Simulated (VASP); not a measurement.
# SiC: NMR shieldings, part 4 of 5

Aim: NMR shielding tensors and field gradients of SiC. The cell has space group P6_3mc, a computed entry that need not be the common form of this compound. The start is a computed cell from the Materials Project.

VASP 6.6.1, plane waves and PAW; the level of theory is named at each step.

So far. Step 2 (Relaxation): At LDA, with these data sets, the largest force is down to 0.0061 eV/Å. Step 3 (Ground state): The cell has a gap of 2.17 eV on this mesh and a pressure of -2.1 GPa, which holds the misfit of the given cell and coordinates with this functional, and any error of cutoff, mesh and data sets.

### 5. Cell stretched

Level of this step: chemical shifts by linear response (GIPAW), LDA; plane waves and PAW (Si, C) (VASP).

A changed volume shows how shieldings follow the bond lengths.

INCAR

```
SYSTEM = SiC
PREC = Accurate
ENCUT = 560
EDIFF = 1E-09
NELM = 100
ISMEAR = 0
SIGMA = 0.01
LREAL = .FALSE.
ALGO = Normal
GGA = CA
NBANDS = 24
LWAVE = .FALSE.
LCHARG = .FALSE.
KPAR = 4
LCHIMAG = .TRUE.
LEFG = .TRUE.
DQ = 0.001
ICHIBARE = 1
LNMR_SYM_RED = .TRUE.
```

POSCAR

```
SiC
1.0
    3.1161684510      0.0000000000      0.0000000000
   -1.5580842255      2.6986810411      0.0000000000
    0.0000000000      0.0000000000     10.2031701838
Si C
4 4
Direct
    0.0000000000      0.0000000000      0.1878943800
    0.0000000000      0.0000000000      0.6878943800
    0.3333333333      0.6666666667      0.4378419800
    0.6666666667      0.3333333333      0.9378419800
    0.0000000000      0.0000000000      0.0004600500
    0.0000000000      0.0000000000      0.5004600500
    0.3333333333      0.6666666667      0.2498025900
    0.6666666667      0.3333333333      0.7498025900
```

KPOINTS

```
Automatic mesh
0
Gamma
8 8 3
0 0 0
```

The projector-augmented-wave data sets are Si and C (LDA family, release 64).

Command:

```
> mpirun -np 4 vasp_std
```

Output:

```text
[... set-up lines as in an earlier step ...]
 entering main loop
       N       E                     dE             d eps       ncg     rms          rms(c)
DAV:   1     0.740562187748E+02    0.74056E+02   -0.15113E+04   960   0.127E+03
DAV:   2    -0.665054271411E+02   -0.14056E+03   -0.13065E+03  1280   0.204E+02
DAV:   3    -0.740102381643E+02   -0.75048E+01   -0.74537E+01  1280   0.451E+01
DAV:   4    -0.741224773376E+02   -0.11224E+00   -0.11209E+00  1264   0.655E+00
DAV:   5    -0.741249729445E+02   -0.24956E-02   -0.24951E-02  1248   0.913E-01    0.174E+01
DAV:   6    -0.666920081224E+02    0.74330E+01   -0.22972E+01  1224   0.213E+01    0.791E+00
DAV:   7    -0.664981474777E+02    0.19386E+00   -0.20244E+00  1320   0.665E+00    0.323E+00
DAV:   8    -0.664271925847E+02    0.70955E-01   -0.12263E-01  1176   0.174E+00    0.111E+00
DAV:   9    -0.664154391988E+02    0.11753E-01   -0.19003E-02  1272   0.744E-01    0.157E-01
DAV:  10    -0.664155569271E+02   -0.11773E-03   -0.10641E-03  1200   0.178E-01    0.880E-02
DAV:  11    -0.664155673646E+02   -0.10437E-04   -0.53363E-05  1264   0.471E-02    0.188E-02
DAV:  12    -0.664155623281E+02    0.50365E-05   -0.12044E-05  1192   0.168E-02    0.107E-02
DAV:  13    -0.664155618527E+02    0.47542E-06   -0.19970E-06  1264   0.643E-03    0.280E-03
DAV:  14    -0.664155618580E+02   -0.52905E-08   -0.84979E-08  1248   0.188E-03    0.690E-04
DAV:  15    -0.664155618598E+02   -0.18222E-08   -0.21721E-09  1072   0.293E-04    0.260E-04
DAV:  16    -0.664155618601E+02   -0.33106E-09   -0.34722E-10   888   0.110E-04
ion   1
     0.0000000    -0.0000000     0.0000000    -0.2092216    -0.0000000    -0.0000000
     0.0000353    -0.0000000     0.0000000    -0.2092216    -0.0000000    -0.0000000
     0.0000487    -0.0000000     0.0000000    -0.2092216    -0.0000000    -0.0000000
     0.0000670    -0.0000000     0.0000000    -0.2092216    -0.0000000    -0.0000000
     0.0000923    -0.0000000     0.0000000    -0.2092216    -0.0000000    -0.0000000

     0.0000000    -0.0000000     0.0000000    -2.6557385    -0.0000000    -0.0000000
     0.0000353    -0.0000000     0.0000000    -2.6557340    -0.0000000    -0.0000000
     0.0000487    -0.0000000     0.0000000    -2.6557313    -0.0000000    -0.0000000
     0.0000670    -0.0000000     0.0000000    -2.6557266    -0.0000000    -0.0000000
     0.0000923    -0.0000000     0.0000000    -2.6557189    -0.0000000    -0.0000000

ion   2
     0.0000000    -0.0000000    -0.0000000    -0.2092216    -0.0000000    -0.0000000
     0.0000353    -0.0000000    -0.0000000    -0.2092216    -0.0000000    -0.0000000
     0.0000487    -0.0000000    -0.0000000    -0.2092216    -0.0000000    -0.0000000
     0.0000670    -0.0000000    -0.0000000    -0.2092216    -0.0000000    -0.0000000
     0.0000923    -0.0000000    -0.0000000    -0.2092216    -0.0000000    -0.0000000

     0.0000000    -0.0000000    -0.0000000    -2.6557385    -0.0000000    -0.0000000
     0.0000353    -0.0000000    -0.0000000    -2.6557340    -0.0000000    -0.0000000
     0.0000487    -0.0000000    -0.0000000    -2.6557313    -0.0000000    -0.0000000
     0.0000670    -0.0000000    -0.0000000    -2.6557266    -0.0000000    -0.0000000
     0.0000923    -0.0000000    -0.0000000    -2.6557189    -0.0000000    -0.0000000

ion   3
     0.0000000    -0.0000000    -0.0000000    -0.0536323     0.0000000    -0.0000000
     0.0000353    -0.0000000    -0.0000000    -0.0536323     0.0000000    -0.0000000
     0.0000487    -0.0000000    -0.0000000    -0.0536323     0.0000000    -0.0000000
     0.0000670    -0.0000000    -0.0000000    -0.0536323     0.0000000    -0.0000000
     0.0000923    -0.0000000    -0.0000000    -0.0536323     0.0000000    -0.0000000

     0.0000000    -0.0000000    -0.0000000    -0.1897809     0.0000000    -0.0000000
     0.0000353    -0.0000000    -0.0000000    -0.1897806     0.0000000    -0.0000000
     0.0000487    -0.0000000    -0.0000000    -0.1897805     0.0000000    -0.0000000
     0.0000670    -0.0000000    -0.0000000    -0.1897802     0.0000000    -0.0000000
     0.0000923    -0.0000000    -0.0000000    -0.1897798     0.0000000    -0.0000000

ion   4
     0.0000000     0.0000000     0.0000000    -0.0536323     0.0000000    -0.0000000
     0.0000353     0.0000000     0.0000000    -0.0536323     0.0000000    -0.0000000
     0.0000487     0.0000000     0.0000000    -0.0536323     0.0000000    -0.0000000
     0.0000670     0.0000000     0.0000000    -0.0536323     0.0000000    -0.0000000
     0.0000923     0.0000000     0.0000000    -0.0536323     0.0000000    -0.0000000

     0.0000000     0.0000000     0.0000000    -0.1897809     0.0000000    -0.0000000
     0.0000353     0.0000000     0.0000000    -0.1897806     0.0000000    -0.0000000
     0.0000487     0.0000000     0.0000000    -0.1897805     0.0000000    -0.0000000
     0.0000670     0.0000000     0.0000000    -0.1897802     0.0000000    -0.0000000
     0.0000923     0.0000000     0.0000000    -0.1897798     0.0000000    -0.0000000

ion   5
     0.0000000     0.0000000     0.0000000    -0.2542377    -0.0000000    -0.0000000
     0.0000266     0.0000000     0.0000000    -0.2542377    -0.0000000    -0.0000000
     0.0000367     0.0000000     0.0000000    -0.2542377    -0.0000000    -0.0000000
     0.0000505     0.0000000     0.0000000    -0.2542377    -0.0000000    -0.0000000
     0.0000695     0.0000000     0.0000000    -0.2542377    -0.0000000    -0.0000000

     0.0000000     0.0000000     0.0000000    -0.4343764    -0.0000000    -0.0000000
     0.0000266     0.0000000     0.0000000    -0.4343764    -0.0000000    -0.0000000
     0.0000367     0.0000000     0.0000000    -0.4343764    -0.0000000    -0.0000000
     0.0000505     0.0000000     0.0000000    -0.4343763    -0.0000000    -0.0000000
     0.0000695     0.0000000     0.0000000    -0.4343762    -0.0000000    -0.0000000

ion   6
     0.0000000    -0.0000000    -0.0000000    -0.2542377     0.0000000    -0.0000000
     0.0000266    -0.0000000    -0.0000000    -0.2542377     0.0000000    -0.0000000
     0.0000367    -0.0000000    -0.0000000    -0.2542377     0.0000000    -0.0000000
     0.0000505    -0.0000000    -0.0000000    -0.2542377     0.0000000    -0.0000000
     0.0000695    -0.0000000    -0.0000000    -0.2542377     0.0000000    -0.0000000

     0.0000000    -0.0000000    -0.0000000    -0.4343764     0.0000000    -0.0000000
     0.0000266    -0.0000000    -0.0000000    -0.4343764     0.0000000    -0.0000000
     0.0000367    -0.0000000    -0.0000000    -0.4343764     0.0000000    -0.0000000
     0.0000505    -0.0000000    -0.0000000    -0.4343763     0.0000000    -0.0000000
     0.0000695    -0.0000000    -0.0000000    -0.4343762     0.0000000    -0.0000000

ion   7
[...]
RMM:   6    -0.115388083308E+03   -0.12834E-03   -0.21735E-04  4039   0.264E-02
RMM:   7    -0.115388094733E+03   -0.11425E-04   -0.21790E-05  3897   0.731E-03
RMM:   8    -0.115388095871E+03   -0.11384E-05   -0.20519E-06  3120   0.213E-03
RMM:   9    -0.115388095985E+03   -0.11361E-06   -0.20572E-07  2807   0.638E-04
RMM:  10    -0.115388095997E+03   -0.12529E-07   -0.24520E-08  2518   0.220E-04
RMM:  11    -0.115388095998E+03   -0.13196E-08   -0.24198E-09  2262   0.927E-05
RMM:  12    -0.115388095999E+03   -0.12747E-09   -0.23824E-10  2120   0.600E-05
BDIR= 3  IDIR= 1  IQ=  0
DAV:   1     0.120700323272E+03    0.12070E+03   -0.96195E-11  1920   0.616E-05
DAV:   2     0.120700323272E+03    0.19725E-10   -0.23278E-11  1800   0.299E-05
       N       E                     dE             d eps       ncg     rms
RMM:   1    -0.110074066890E+03   -0.11007E+03   -0.30086E+02  3895   0.474E+01
RMM:   2    -0.115360721119E+03   -0.52867E+01   -0.49473E+00  4004   0.864E+00
RMM:   3    -0.115570881316E+03   -0.21016E+00   -0.34750E-01  4027   0.149E+00
RMM:   4    -0.115585839913E+03   -0.14959E-01   -0.24403E-02  4024   0.372E-01
RMM:   5    -0.115587255565E+03   -0.14157E-02   -0.30453E-03  4035   0.976E-02
RMM:   6    -0.115587380491E+03   -0.12493E-03   -0.21054E-04  4028   0.260E-02
RMM:   7    -0.115587391339E+03   -0.10848E-04   -0.20668E-05  3881   0.715E-03
RMM:   8    -0.115587392392E+03   -0.10525E-05   -0.18972E-06  3086   0.206E-03
RMM:   9    -0.115587392493E+03   -0.10149E-06   -0.18136E-07  2781   0.614E-04
RMM:  10    -0.115587392504E+03   -0.10580E-07   -0.19087E-08  2502   0.211E-04
RMM:  11    -0.115587392505E+03   -0.12635E-08   -0.24857E-09  2252   0.929E-05
RMM:  12    -0.115587392505E+03   -0.13240E-09   -0.25541E-10  2114   0.601E-05
BDIR= 3  IDIR= 1  IQ=  1
DAV:   1     0.120709388689E+03    0.12071E+03   -0.18091E-02  2520   0.698E-01
DAV:   2     0.120709267806E+03   -0.12088E-03   -0.12088E-03  2552   0.186E-01
DAV:   3     0.120709266231E+03   -0.15747E-05   -0.15747E-05  2808   0.217E-02
DAV:   4     0.120709266216E+03   -0.14679E-07   -0.14732E-07  2576   0.225E-03
DAV:   5     0.120709266216E+03   -0.42634E-09   -0.37373E-09  2312   0.314E-04
       N       E                     dE             d eps       ncg     rms
RMM:   1    -0.110251183725E+03   -0.11025E+03   -0.30173E+02  3895   0.474E+01
RMM:   2    -0.115557375739E+03   -0.53062E+01   -0.49657E+00  4004   0.865E+00
RMM:   3    -0.115768583879E+03   -0.21121E+00   -0.34970E-01  4029   0.149E+00
RMM:   4    -0.115783661259E+03   -0.15077E-01   -0.24614E-02  4025   0.373E-01
RMM:   5    -0.115785092961E+03   -0.14317E-02   -0.30861E-03  4037   0.981E-02
RMM:   6    -0.115785219683E+03   -0.12672E-03   -0.21350E-04  4039   0.262E-02
RMM:   7    -0.115785230707E+03   -0.11024E-04   -0.21037E-05  3897   0.721E-03
RMM:   8    -0.115785231781E+03   -0.10743E-05   -0.19500E-06  3120   0.208E-03
RMM:   9    -0.115785231883E+03   -0.10209E-06   -0.18455E-07  2814   0.612E-04
RMM:  10    -0.115785231894E+03   -0.10448E-07   -0.18496E-08  2512   0.207E-04
RMM:  11    -0.115785231895E+03   -0.12689E-08   -0.24917E-09  2258   0.929E-05
RMM:  12    -0.115785231895E+03   -0.13556E-09   -0.26252E-10  2125   0.605E-05
BDIR= 3  IDIR= 2  IQ= -1
DAV:   1     0.120825371976E+03    0.12083E+03   -0.18132E-02  2544   0.697E-01
DAV:   2     0.120825250225E+03   -0.12175E-03   -0.12175E-03  2528   0.188E-01
DAV:   3     0.120825248642E+03   -0.15826E-05   -0.15825E-05  2776   0.221E-02
DAV:   4     0.120825248626E+03   -0.16282E-07   -0.16376E-07  2568   0.243E-03
DAV:   5     0.120825248626E+03   -0.44996E-09   -0.41950E-09  2368   0.347E-04
       N       E                     dE             d eps       ncg     rms
RMM:   1    -0.109844378701E+03   -0.10984E+03   -0.29884E+02  3827   0.476E+01
RMM:   2    -0.115267513479E+03   -0.54231E+01   -0.52429E+00  3903   0.876E+00
RMM:   3    -0.115492362543E+03   -0.22485E+00   -0.35193E-01  3928   0.151E+00
RMM:   4    -0.115507892751E+03   -0.15530E-01   -0.26271E-02  3931   0.381E-01
RMM:   5    -0.115509292117E+03   -0.13994E-02   -0.28325E-03  3943   0.979E-02
RMM:   6    -0.115509415186E+03   -0.12307E-03   -0.21842E-04  3904   0.265E-02
RMM:   7    -0.115509426108E+03   -0.10922E-04   -0.20623E-05  3625   0.730E-03
RMM:   8    -0.115509427081E+03   -0.97380E-06   -0.17175E-06  2947   0.205E-03
RMM:   9    -0.115509427178E+03   -0.96937E-07   -0.17213E-07  2709   0.610E-04
RMM:  10    -0.115509427189E+03   -0.10313E-07   -0.19897E-08  2418   0.211E-04
RMM:  11    -0.115509427190E+03   -0.11437E-08   -0.19597E-09  2115   0.901E-05
RMM:  12    -0.115509427190E+03   -0.12390E-09   -0.22136E-10  1960   0.594E-05
BDIR= 3  IDIR= 2  IQ=  0
DAV:   1     0.120700323272E+03    0.12070E+03   -0.96341E-11  1920   0.616E-05
DAV:   2     0.120700323272E+03    0.32003E-10   -0.23137E-11  1800   0.299E-05
       N       E                     dE             d eps       ncg     rms
RMM:   1    -0.109907733304E+03   -0.10991E+03   -0.29919E+02  3827   0.476E+01
RMM:   2    -0.115344201342E+03   -0.54365E+01   -0.52612E+00  3903   0.877E+00
RMM:   3    -0.115570046520E+03   -0.22585E+00   -0.35230E-01  3928   0.152E+00
RMM:   4    -0.115585820291E+03   -0.15774E-01   -0.26755E-02  3929   0.383E-01
RMM:   5    -0.115587252903E+03   -0.14326E-02   -0.28998E-03  3943   0.988E-02
RMM:   6    -0.115587379662E+03   -0.12676E-03   -0.22460E-04  3904   0.268E-02
RMM:   7    -0.115587391066E+03   -0.11404E-04   -0.21543E-05  3622   0.743E-03
RMM:   8    -0.115587392101E+03   -0.10353E-05   -0.18681E-06  2943   0.210E-03
RMM:   9    -0.115587392203E+03   -0.10160E-06   -0.17809E-07  2700   0.622E-04
RMM:  10    -0.115587392213E+03   -0.10699E-07   -0.20554E-08  2415   0.215E-04
RMM:  11    -0.115587392215E+03   -0.12110E-08   -0.21011E-09  2114   0.915E-05
RMM:  12    -0.115587392215E+03   -0.13432E-09   -0.24553E-10  1951   0.598E-05
BDIR= 3  IDIR= 2  IQ=  1
DAV:   1     0.120575490805E+03    0.12058E+03   -0.18070E-02  2552   0.697E-01
DAV:   2     0.120575369190E+03   -0.12162E-03   -0.12162E-03  2528   0.188E-01
DAV:   3     0.120575367613E+03   -0.15767E-05   -0.15767E-05  2800   0.221E-02
DAV:   4     0.120575367596E+03   -0.16774E-07   -0.16763E-07  2560   0.242E-03
DAV:   5     0.120575367596E+03   -0.37117E-09   -0.45232E-09  2368   0.344E-04
       N       E                     dE             d eps       ncg     rms
RMM:   1    -0.109970576970E+03   -0.10997E+03   -0.29953E+02  3826   0.476E+01
RMM:   2    -0.115419480457E+03   -0.54489E+01   -0.52787E+00  3903   0.878E+00
RMM:   3    -0.115646426161E+03   -0.22695E+00   -0.35408E-01  3929   0.152E+00
RMM:   4    -0.115662314812E+03   -0.15889E-01   -0.26984E-02  3929   0.384E-01
RMM:   5    -0.115663762063E+03   -0.14473E-02   -0.29346E-03  3943   0.991E-02
RMM:   6    -0.115663890104E+03   -0.12804E-03   -0.22647E-04  3903   0.269E-02
RMM:   7    -0.115663901659E+03   -0.11555E-04   -0.21888E-05  3623   0.747E-03
RMM:   8    -0.115663902712E+03   -0.10529E-05   -0.18990E-06  2945   0.211E-03
RMM:   9    -0.115663902816E+03   -0.10360E-06   -0.18203E-07  2712   0.626E-04
RMM:  10    -0.115663902827E+03   -0.10956E-07   -0.21023E-08  2422   0.216E-04
RMM:  11    -0.115663902828E+03   -0.12440E-08   -0.21625E-09  2120   0.919E-05
RMM:  12    -0.115663902828E+03   -0.13829E-09   -0.25326E-10  1950   0.598E-05
       N       E                     dE             d eps       ncg     rms
RLQ:   1    -0.199501174352E+00   -0.19950E+00   -0.34059E-01  2555   0.292E+00
RLQ:   2    -0.216165693105E+00   -0.16665E-01   -0.42640E-02  3650   0.691E-01
RLQ:   3    -0.217314557225E+00   -0.11489E-02   -0.15592E-03  3723   0.998E-02
RLQ:   4    -0.217369766463E+00   -0.55209E-04   -0.10646E-04  3735   0.189E-02
RLQ:   5    -0.217373956619E+00   -0.41902E-05   -0.74963E-06  3563   0.473E-03
RLQ:   6    -0.217374303261E+00   -0.34664E-06   -0.74691E-07  2991   0.121E-03
RLQ:   7    -0.217374329932E+00   -0.26671E-07   -0.53069E-08  2476   0.343E-04
RLQ:   8    -0.217374332029E+00   -0.20964E-08   -0.33130E-09  2068   0.112E-04
RLQ:   9    -0.217374332209E+00   -0.18020E-09   -0.44196E-10  1771   0.597E-05
```

It took 10 min on 4 MPI ranks of Intel Xeon Platinum 8259CL at 2.50GHz (Skylake/Cascade Lake), shared host; peak memory 2.2 GiB.

[end of part 4 of 5]

[Lines on the potential files, build, host, timing and source positions are cut from VASP's logs without a mark.]

[Logs are printed without paths, hosts, clocks, repeated set-up lines and the standing remarks that a program may print on its own settings, such as how far it seeks lower states.]

[Hosts, paths, dates, database ids (printed as entryN), source tags and the programs' standing remarks are cut or masked in the printed files.]
